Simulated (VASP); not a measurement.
# CdSe (F-43m) in VASP: notebook

One crystal, CdSe, is run at these levels: PBEsol; tasks: band structure.

Everything below comes from runs of VASP 6.6.1. Logs are shortened: lines on timing, memory, paths and dates and some standing lists are left out, and cuts for length are marked.

## 1. The crystal as given

Symmetry: F-43m, No. 216, cubic system. Conventional cell: a = 6.092 Å, b = 6.092 Å, c = 6.092 Å, α = 90.00°, β = 90.00°, γ = 90.00°. Around Cd (site symmetry -43m) lie 4 Se at 2.64 Å. Se (site symmetry -43m) has 4 Cd at 2.64 Å as nearest neighbours.

The cell was built by a generator and needn't be a form met in nature.

## 2. Band structure, PBEsol

INCAR

```
SYSTEM = CdSe
PREC = Accurate
ENCUT = 520
EDIFF = 1E-6
ISMEAR = 0
SIGMA = 0.03
LREAL = .FALSE.
LASPH = .TRUE.
NELM = 80
ALGO = Normal
ISIF = 2
LWAVE = .FALSE.
LCHARG = .FALSE.
GGA = PS
NBANDS = 16
ICORELEVEL = 1
```

KPOINTS

```
regular mesh
0
G
  8 8 8
  0 0 0
```

POSCAR

```
CdSe                                    
1.0
    0.0000000000      3.0462071948      3.0462071948
    3.0462071948      0.0000000000      3.0462071948
    3.0462071948      3.0462071948      0.0000000000
  Cd              Se            
     1     1
Direct
     0.0000000000000000    0.0000000000000000    0.0000000000000000
     0.2500000000000000    0.2500000000000000    0.2500000000000000
```

KPOINTS_OPT

```
explicit points
159
Reciprocal
 0.0000000000  0.0000000000  0.0000000000 1
 0.0357142857  0.0000000000  0.0357142857 1
 0.0714285714  0.0000000000  0.0714285714 1
 0.1071428571  0.0000000000  0.1071428571 1
 0.1428571429  0.0000000000  0.1428571429 1
 0.1785714286  0.0000000000  0.1785714286 1
[... 151 lines left out ...]
 0.4250000000  0.0000000000  0.4250000000 1
 0.4500000000  0.0000000000  0.4500000000 1
```

Potentials or basis: VASP PAW PBE potentials, release 64 (Cd, Se).

Started as:

```
$ cat potpaw_PBE.64/Cd/POTCAR potpaw_PBE.64/Se/POTCAR > POTCAR
$ mpirun -np 1 vasp_std > vasp.out
```

OUTCAR:

```text
SYSTEM = CdSe
   PREC = Accurate
   ENCUT = 520
   EDIFF = 1E-6
   ISMEAR = 0
   LREAL = .FALSE.
   LASPH = .TRUE.
   NELM = 80
   ISIF = 2
   GGA = PS

 ion  position               nearest neighbor table
   1  0.000  0.000  0.000-   2 2.64   2 2.64   2 2.64   2 2.64
   2  0.250  0.250  0.250-   1 2.64   1 2.64   1 2.64   1 2.64

  LATTYP: Found a face centered cubic cell.
 ALAT       =     6.0924143896

  Lattice vectors:

 A1 = (   0.0000000000,   3.0462071948,   3.0462071948)
 A2 = (   3.0462071948,   0.0000000000,   3.0462071948)
 A3 = (   3.0462071948,   3.0462071948,   0.0000000000)

Analysis of symmetry for initial positions (statically):
=====================================================================
 Subroutine PRICEL returns:
 Original cell was already a primitive cell.

 Routine SETGRP: Setting up the symmetry group for a
 face centered cubic supercell.

 Subroutine GETGRP returns: Found 24 space group operations
 (whereof 24 operations were pure point group operations)
 out of a pool of 48 trial point group operations.

The static configuration has the point symmetry T_d .

Analysis of symmetry for dynamics (positions and initial velocities):
=====================================================================
 Subroutine PRICEL returns:
 Original cell was already a primitive cell.

 Routine SETGRP: Setting up the symmetry group for a
 face centered cubic supercell.

 Subroutine GETGRP returns: Found 24 space group operations
 (whereof 24 operations were pure point group operations)
 out of a pool of 48 trial point group operations.

The dynamic configuration has the point symmetry T_d .

 Subroutine INISYM returns: Found 24 space group operations
 (whereof 24 operations are pure point group operations),
 and found     1 'primitive' translations

----------------------------------------------------------------------------------------

                                     Primitive cell

  volume of cell :      56.5338

  direct lattice vectors                    reciprocal lattice vectors
     0.000000000  3.046207195  3.046207195    -0.164138540  0.164138540  0.164138540
     3.046207195  0.000000000  3.046207195     0.164138540 -0.164138540  0.164138540
     3.046207195  3.046207195  0.000000000     0.164138540  0.164138540 -0.164138540

  length of vectors
     4.307987529  4.307987529  4.307987529     0.284296290  0.284296290  0.284296290

  position of ions in fractional coordinates (direct lattice)
     0.000000000  0.000000000  0.000000000
     0.250000000  0.250000000  0.250000000

  ion indices of the primitive-cell ions
   primitive index   ion index
                 1           1
                 2           2

----------------------------------------------------------------------------------------

 KPOINTS: regular mesh

Automatic generation of k-mesh.
 Grid dimensions read from file:
 generate k-points for:    8    8    8

 Generating k-lattice:

  Cartesian coordinates                     Fractional coordinates (reciprocal lattice)
    -0.020517317  0.020517317  0.020517317     0.125000000  0.000000000  0.000000000
     0.020517317 -0.020517317  0.020517317     0.000000000  0.125000000  0.000000000
     0.020517317  0.020517317 -0.020517317     0.000000000  0.000000000  0.125000000

  Length of vectors
     0.035537036  0.035537036  0.035537036

  Shift w.r.t. Gamma in fractional coordinates (k-lattice)
     0.000000000  0.000000000  0.000000000

 Subroutine IBZKPT returns following result:
 ===========================================

 Found     29 irreducible k-points:

 Following reciprocal coordinates:
            Coordinates               Weight
  0.000000  0.000000  0.000000      1.000000
  0.125000  0.000000  0.000000      8.000000
  0.250000  0.000000  0.000000      8.000000
  0.375000  0.000000  0.000000      8.000000
  0.500000  0.000000  0.000000      4.000000
  0.125000  0.125000  0.000000      6.000000
[... 16 lines left out ...]
  0.500000  0.250000  0.125000     48.000000
 -0.375000  0.250000  0.125000     24.000000
 [... further k-points ...]
   k-points           NKPTS =     29   k-points in BZ     NKDIM =     29   number of bands    NBANDS=     16
   number of dos      NEDOS =    301   number of ions     NIONS =      2
   total plane-waves  NPLWV =  32768
   dimension x,y,z NGX =    32 NGY =   32 NGZ =   32
   dimension x,y,z NGXF=    64 NGYF=   64 NGZF=   64
   ions per type =               1   1
   NGX,Y,Z   is equivalent  to a cutoff of  12.35, 12.35, 12.35 a.u.
   NGXF,Y,Z  is equivalent  to a cutoff of  24.70, 24.70, 24.70 a.u.
 SYSTEM =  CdSe
   PREC   = accura    normal or accurate (medium, high low for compatibility)
   ISTART =      0    job   : 0-new  1-cont  2-samecut
   ICHARG =      2    charge: 1-file 2-atom 10-const
   ISPIN  =      1    spin polarized calculation?
   LNONCOLLINEAR =      F non collinear calculations
   LSORBIT =      F    spin-orbit coupling
   LASPH  =      T    aspherical Exc in radial PAW
   ENCUT  =  520.0 eV  38.22 Ry    6.18 a.u.   8.01  8.01  8.01*2*pi/ulx,y,z
   NELM   =     80;   NELMIN=  2; NELMDL= -5     # of ELM steps
   EDIFF  = 0.1E-05   stopping-criterion for ELM
   LREAL  =      F    real-space projection
   EDIFFG = 0.1E-04   stopping-criterion for IOM
   NSW    =      0    number of steps for IOM
   IBRION =     -1    ionic relax: 0-MD 1-quasi-New 2-CG
   NFREE  =      0    steps in history (QN), initial steepest desc. (CG)
   ISIF   =      2    stress and relaxation
   ISYM   =      2    0-nonsym 1-usesym 2-fastsym
   POTIM  = 0.5000    time-step for ionic-motion
   TEBEG  =    0.0;   TEEND  =   0.0 temperature during run
   PSTRESS=    0.0 pullay stress
   NELECT =      18.0000    total number of electrons
   NUPDOWN=      -1.0000    fix difference up-down
   EMIN   =  10.00;   EMAX   =-10.00  energy-range for DOS
   EFERMI =   0.00;   METHOD = LEGACY
   ISMEAR =     0;   SIGMA  =   0.03  broadening in eV -4-tet -1-fermi 0-gaus
   EFERMI_NEDOS =   21; number of points for ismear=-14 and -15
   IALGO  =     38    algorithm
   IMIX   =      4    mixing-type and parameters
     AMIX     =   0.40;   BMIX     =  1.00
     AMIX_MAG =   1.60;   BMIX_MAG =  1.00
  volume/ion in A,a.u.               =      28.27       190.75
  Fermi-wavevector in a.u.,A,eV,Ry     =   1.117883  2.112492 17.002679  1.249662
  Thomas-Fermi vector in A             =   2.254509
   LORBIT       =      0    0 simple, 1 ext, 2 COOP (PROOUT), +10 PAW based schemes
   GGA     = PS    functional components
   LHFCALC =     F    Hartree Fock is set to
   AEXX    =    0.0000 exact exchange contribution
   IVDW    =     0    specifies the selected vdW correction
   LEPSILON=     F    determine dielectric tensor
   LRPA    =     F    only Hartree local field effects (RPA)
 non-spin polarized calculation
 Gauss-broadening in eV      SIGMA  =   0.03
  energy-cutoff  :      520.00
  volume of cell :       56.53
 maximum number of plane-waves:      1540
   NGX = 17   NGY = 17   NGZ = 17

 number of electron      18.0000004 magnetization

 Free energy of the ion-electron system (eV)
  ---------------------------------------------------
  ext. energy  EPLUGINS =         0.00000000
  ---------------------------------------------------
  free energy    TOTEN  =        -6.17738856 eV

  energy without entropy =       -6.17738856  energy(sigma->0) =       -6.17738856

 the core state eigenenergies are
   1-  1s -26514.7624  2s  -3931.9287  2p  -3527.1846  3s   -728.7757  3p   -596.0649
       3d   -388.5185  4s   -100.9085  4p    -61.9603
   2-  1s -12495.9291  2s  -1599.4473  2p  -1405.7952  3s   -206.1227  3p   -145.5937
       3d    -45.7811

 E-fermi :   0.9081     XC(G=0):  -9.0767

 val. band max:        0.7729610498   @ k =   0.0000   0.0000   0.0000
 cond. band min:       1.2457522907   @ k =   0.0000   0.0000   0.0000
 fundamental gap:      0.4727912409
 Fermi energy:         0.9080502085

 k-point     1 :       0.0000    0.0000    0.0000
  band No.  band energies     occupation
      1     -11.8233      2.00000
      2      -7.1228      2.00000
      3      -7.1228      2.00000
      4      -7.1228      2.00000
      5      -6.7468      2.00000
      6      -6.7468      2.00000
[... 8 lines left out ...]
     15      11.8265      0.00000
     16      11.8265      0.00000

 k-point     2 :       0.1250    0.0000    0.0000
  band No.  band energies     occupation
      1     -11.7693      2.00000
      2      -7.1056      2.00000
      3      -7.1056      2.00000
      4      -7.0760      2.00000
      5      -6.7478      2.00000
      6      -6.7478      2.00000
[... 8 lines left out ...]
     15      11.0193      0.00000
     16      11.0797      0.00000

 k-point     3 :       0.2500    0.0000    0.0000
  band No.  band energies     occupation
      1     -11.6371      2.00000
      2      -7.0680      2.00000
      3      -7.0680      2.00000
      4      -6.9153      2.00000
      5      -6.7449      2.00000
      6      -6.7449      2.00000
[... 8 lines left out ...]
     15      10.7688      0.00000
     16      10.7688      0.00000

 k-point     4 :       0.3750    0.0000    0.0000
  band No.  band energies     occupation
      1     -11.5032      2.00000
      2      -7.0382      2.00000
      3      -7.0382      2.00000
      4      -6.7321      2.00000
      5      -6.7321      2.00000
      6      -6.6397      2.00000
[... 8 lines left out ...]
     15      11.6513      0.00000
     16      11.6513      0.00000

 k-point     5 :       0.5000    0.0000    0.0000
  band No.  band energies     occupation
      1     -11.4473      2.00000
      2      -7.0287      2.00000
      3      -7.0287      2.00000
      4      -6.7233      2.00000
      5      -6.7233      2.00000
      6      -6.4575      2.00000
[... 8 lines left out ...]
     15      12.8345      0.00000
     16      12.8345      0.00000

 k-point     6 :       0.1250    0.1250    0.0000
  band No.  band energies     occupation
      1     -11.7513      2.00000
      2      -7.0890      2.00000
      3      -7.0890      2.00000
      4      -7.0824      2.00000
      5      -6.7583      2.00000
      6      -6.7382      2.00000
[... 8 lines left out ...]
     15      11.5838      0.00000
     16      11.9610      0.00000
[... 96 lines left out ...]
 k-point    12 :      -0.1250    0.1250    0.0000
  band No.  band energies     occupation
      1     -11.6892      2.00000
      2      -7.0860      2.00000
      3      -7.0681      2.00000
      4      -7.0005      2.00000
      5      -6.7578      2.00000
      6      -6.7366      2.00000
[... 8 lines left out ...]
     15      10.8943      0.00000
     16      12.0579      0.00000

 k-point    13 :       0.2500    0.2500    0.0000
  band No.  band energies     occupation
      1     -11.5764      2.00000
      2      -7.0015      2.00000
      3      -7.0015      2.00000
      4      -6.9670      2.00000
      5      -6.7557      2.00000
      6      -6.7174      2.00000
[... 8 lines left out ...]
     15      12.3432      0.00000
     16      13.8326      0.00000

 k-point    14 :       0.3750    0.2500    0.0000
  band No.  band energies     occupation
      1     -11.4701      2.00000
      2      -6.9847      2.00000
      3      -6.9581      2.00000
      4      -6.8747      2.00000
      5      -6.7082      2.00000
      6      -6.6498      2.00000
[... 8 lines left out ...]
     15      12.7499      0.00000
     16      13.7815      0.00000

 k-point    15 :       0.5000    0.2500    0.0000
  band No.  band energies     occupation
      1     -11.3897      2.00000
      2      -6.9839      2.00000
      3      -6.9422      2.00000
      4      -6.8130      2.00000
      5      -6.7124      2.00000
      6      -6.4256      2.00000
[... 8 lines left out ...]
     15      13.0849      0.00000
     16      13.7238      0.00000

 k-point    16 :      -0.3750    0.2500    0.0000
  band No.  band energies     occupation

------------------------ aborting loop because EDIFF is reached ----------------------------------------

  FORCE on cell =-STRESS in cart. coord.  units (eV):
  Direction    XX          YY          ZZ          XY          YZ          ZX
  --------------------------------------------------------------------------------------
  -------------------------------------------------------------------------------------
  Total        0.0192525      0.0192525      0.0192525      0.0000000     -0.0000000      0.0000000
  in kB        0.5456181      0.5456181      0.5456181      0.0000000     -0.0000000      0.0000000
  external PRESSURE =       0.5456181 kB  Pullay stress =       0.0000000 kB

 VOLUME and BASIS-vectors are now :
 -----------------------------------------------------------------------------
  energy-cutoff  :      520.00
  volume of cell :       56.53
      direct lattice vectors                 reciprocal lattice vectors
     0.000000000  3.046207195  3.046207195    -0.164138540  0.164138540  0.164138540
     3.046207195  0.000000000  3.046207195     0.164138540 -0.164138540  0.164138540
     3.046207195  3.046207195  0.000000000     0.164138540  0.164138540 -0.164138540

 POSITION                                       TOTAL-FORCE (eV/Angst)
 -----------------------------------------------------------------------------------
      0.00000      0.00000      0.00000         0.000000      0.000000      0.000000
      1.52310      1.52310      1.52310        -0.000000     -0.000000     -0.000000
 -----------------------------------------------------------------------------------
    total drift:                               -0.000000     -0.000000     -0.000000

  FREE ENERGIE OF THE ION-ELECTRON SYSTEM (eV)
  ---------------------------------------------------
  free  energy   TOTEN  =        -6.1773885640 eV

  energy  without entropy=       -6.1773885640  energy(sigma->0) =       -6.17738856
```

It took 64 s on 1 thread of Intel Xeon Platinum 8259CL at 2.50GHz (Skylake/Cascade Lake), shared host; peak memory 0.19 GiB.

What came out:

```yaml
Free_energy: -6.1774 eV
Pressure: 0.1 GPa
Band_gap_on_the_k_mesh: 0.47 eV, direct
Band_gap_along_the_path: 0.47 eV, direct
```

Levels at the corners of the path, in eV from the valence-band top:
```tsv
point	band 5	band 6	band 7	band 8	band 9	band 10	band 11	band 12	band 13	band 14
Γ	-7.52	-7.52	0.00	0.00	0.00	0.47	5.85	5.85	5.85	9.58
X	-7.46	-7.17	-4.11	-1.86	-1.86	3.01	3.67	8.96	10.10	10.10
X	-7.46	-7.17	-4.11	-1.86	-1.86	3.01	3.67	8.96	10.10	10.10
W	-7.52	-7.04	-4.01	-2.25	-2.23	4.97	5.10	6.36	7.46	10.40
W	-7.52	-7.04	-4.01	-2.25	-2.23	4.97	5.10	6.36	7.46	10.40
K	-7.49	-7.08	-4.04	-2.55	-1.53	3.60	5.07	8.12	8.52	8.56
K	-7.49	-7.08	-4.04	-2.55	-1.53	3.60	5.07	8.12	8.52	8.56
Γ	-7.52	-7.52	0.00	0.00	0.00	0.47	5.85	5.85	5.85	9.58
Γ	-7.52	-7.52	0.00	0.00	0.00	0.47	5.85	5.85	5.85	9.58
L	-7.50	-7.23	-4.42	-0.75	-0.75	2.28	6.36	6.36	7.27	9.86
L	-7.50	-7.23	-4.42	-0.75	-0.75	2.28	6.36	6.36	7.27	9.86
U	-7.49	-7.08	-4.04	-2.55	-1.53	3.60	5.07	8.12	8.52	8.56
U	-7.49	-7.08	-4.04	-2.55	-1.53	3.60	5.07	8.12	8.52	8.56
W	-7.52	-7.04	-4.01	-2.25	-2.23	4.97	5.10	6.36	7.46	10.40
W	-7.52	-7.04	-4.01	-2.25	-2.23	4.97	5.10	6.36	7.46	10.40
L	-7.50	-7.23	-4.42	-0.75	-0.75	2.28	6.36	6.36	7.27	9.86
L	-7.50	-7.23	-4.42	-0.75	-0.75	2.28	6.36	6.36	7.27	9.86
K	-7.49	-7.08	-4.04	-2.55	-1.53	3.60	5.07	8.12	8.52	8.56
U	-7.49	-7.08	-4.04	-2.55	-1.53	3.60	5.07	8.12	8.52	8.56
X	-7.46	-7.17	-4.11	-1.86	-1.86	3.01	3.67	8.96	10.10	10.10
```

Core levels (eV, on the scale of the bands):
```
atom                                                                                     levels
1 Cd  1s -26514.8, 2s -3931.9, 2p -3527.2, 3s -728.8, 3p -596.1, 3d -388.5, 4s -100.9, 4p -62.0
2 Se                        1s -12495.9, 2s -1599.4, 2p -1405.8, 3s -206.1, 3p -145.6, 3d -45.8
```

Caveat: the PAW data sets were made with another functional, which shifts forces and pressure a little.

## 3. Band structure, PBEsol, spin-orbit coupling, no magnetisation

INCAR: that of step 2 with these lines changed.

```diff
@@ -13,4 +13,8 @@
 LCHARG = .FALSE.
+LNONCOLLINEAR = .TRUE.
+MAGMOM = 0 0 0 0 0 0
+LORBIT = 11
+LSORBIT = .TRUE.
+GGA_COMPAT = .FALSE.
 GGA = PS
-NBANDS = 16
-ICORELEVEL = 1
+NBANDS = 32
```

KPOINTS

```
regular mesh
0
G
  6 6 6
  0 0 0
```

POSCAR is that of step 2.

KPOINTS_OPT is that of step 2.

Potentials or basis: VASP PAW PBE potentials, release 64 (Cd, Se).

Started as:

```
$ cat potpaw_PBE.64/Cd/POTCAR potpaw_PBE.64/Se/POTCAR > POTCAR
$ mpirun -np 1 vasp_ncl > vasp.out
```

It took 4.2 min on 1 thread of Intel Xeon Platinum 8259CL at 2.50GHz (Skylake/Cascade Lake), shared host; peak memory 0.33 GiB.

The run converged. Its results:

```yaml
Free_energy: -6.2220 eV
Pressure: 0.1 GPa
Valence_electrons_inside_the_program's_atomic_spheres: Cd 10.31; Se 3.84
```

Caveat: the PAW data sets were made with another functional, which shifts forces and pressure a little.
